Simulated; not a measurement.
WS₃: from a guess to a relaxed structure

Level of theory: DFT PBE, scalar-relativistic, plane waves, PAW. Cutoff 420 eV, Gaussian smearing, Γ-centred meshes. Cell and atoms relax first on a coarse mesh, the cell is then made exact in the group found at 0.06 to 0.08 Å, and last on a converged mesh; the steps can't lower the symmetry of their start. No spin polarisation.

Recipe of this trial structure of WS₃: species swapped into a database cell of ZnPd3 (P6_3/mmc, No. 194), with W on the Zn sites and S on the Pd sites. Lengths were set from tabulated atomic sizes, so they are only a guess.

```cif
data_structure
_symmetry_space_group_name_H-M 'P 1'
_symmetry_Int_Tables_number 1
_cell_length_a 6.2787
_cell_length_b 6.2787
_cell_length_c 5.0997
_cell_angle_alpha 90.000
_cell_angle_beta 90.000
_cell_angle_gamma 120.000
_cell_volume 174.10
loop_
_atom_site_label
_atom_site_type_symbol
_atom_site_fract_x
_atom_site_fract_y
_atom_site_fract_z
_atom_site_occupancy
W1 W 0.33333 0.66667 0.75000 1
W2 W 0.66667 0.33333 0.25000 1
S1 S 0.16833 0.33666 0.25000 1
S2 S 0.66334 0.83167 0.25000 1
S3 S 0.16833 0.83167 0.25000 1
S4 S 0.83167 0.66334 0.75000 1
S5 S 0.33666 0.16833 0.75000 1
S6 S 0.83167 0.16833 0.75000 1
```

Formation energies are uncorrected and refer to the elements' standard structures at the same level.

Task: Which structure results?

Result: The symmetry stays P6_3/mmc (No. 194). The volume per atom grows by 54.0 %, from 21.8 to 33.5 Å³. The shortest distance goes from 3.11 Å (S–S) to 2.38 Å (W–S). The ratio c/a of the conventional cell changes by a factor of 0.35. Conventional cell: a = 10.289 Å, c = 2.925 Å. W is surrounded by 6 S at 2.38 Å and 2 W at 2.93 Å; S has 2 W at 2.38 Å.

Space group P6_3/mmc (No. 194). a = 10.289 Å, b = 10.289 Å, c = 2.925 Å, α = 90.00°, β = 90.00°, γ = 120.00°
```json
{"atom": "W", "site": "2d", "symmetry": "-6m2", "x": "0.3333", "y": "0.6667", "z": "0.7500"}
{"atom": "S", "site": "6h", "symmetry": "mm2", "x": "0.2283", "y": "0.4566", "z": "0.2500"}
```

Task: How does it come out in energy, and is it a metal?

Result: The formation energy is −0.364 eV/atom. The gap on the 6×6×12 mesh of the 8-atom cell is 0.48 eV.

Whether it is stable depends on the other phases of the system, which aren't compared here.

The last run used Gaussian smearing of 0.02 eV. Weakly bound directions are ill-defined at this level, which has no dispersion term. Spin–orbit coupling, which can matter for W, is left out. Kohn–Sham gaps at this level usually fall short of measured ones. The reference form of S is held partly by dispersion forces, which this level lacks. A later test with randomly moved atoms led to a structure 8 meV/atom lower, so this end is a saddle point or a shallow minimum.

Timing: 5 of the runs behind this (inputs of 8 atoms; 1 unconverged or failed) lasted 11 s to 3 min of wall time each (median 40 s), on one thread of Arm Neoverse V1. For example: PBE single point, 11 s; PBE cell relaxation (3 runs), 40 s to 3 min each. Launch command: `dft run input.yaml --threads 1 --pin off --max-ram 2560MiB --backend cpu --events-out ev --progress --plain --runs-dir out`. This isn't a like-for-like benchmark. The hosts were shared with other jobs. The program was a development build.
